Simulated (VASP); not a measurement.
A run of VASP 6.6.1:

INCAR

```
SYSTEM = Ga2O
ALGO = Normal ; EDIFF = 1E-7
EDIFFG = -0.02 ; ENCUT = 520
IBRION = 2 ; ISIF = 2
ISMEAR = 0 ; LASPH = .TRUE.
LCHARG = .FALSE. ; LREAL = .FALSE.
LWAVE = .FALSE. ; NELM = 60
NSW = 60 ; PREC = Accurate
SIGMA = 0.05
```

File KPOINTS:

```
k-points
0
G
  8 8 7
  0 0 0
```

POSCAR

```
Ga2O
1.0
    3.7526843800      0.0000000000      0.0000000000
   -1.8763421900      3.2499200000      0.0000000000
    0.0000000000      0.0000000000      3.7370520900
Ga O
2 1
Direct
    0.6666666700      0.3333333300      0.5000000000
    0.3333333300      0.6666666700      0.5000000000
    0.0000000000      0.0000000000      0.0000000000
```

Potentials or basis: VASP PAW LDA potentials, release 64 (Ga_d, O).

Run with:

```bash
$ cat potpaw_LDA.64/Ga_d/POTCAR potpaw_LDA.64/O/POTCAR > POTCAR
$ mpirun -np 1 vasp_std > vasp.out
```

Hardware: 1 thread of Intel(R) Xeon(R) 6975P-C (Granite Rapids) (shared host).

Problem. How long does it take, and how much memory?

Solution. Run time: 14 s on 1 thread of Intel(R) Xeon(R) 6975P-C (Granite Rapids) (shared host), peak memory 0.15 GiB. Counts: scf iterations 15, k points 40, ion steps 1.
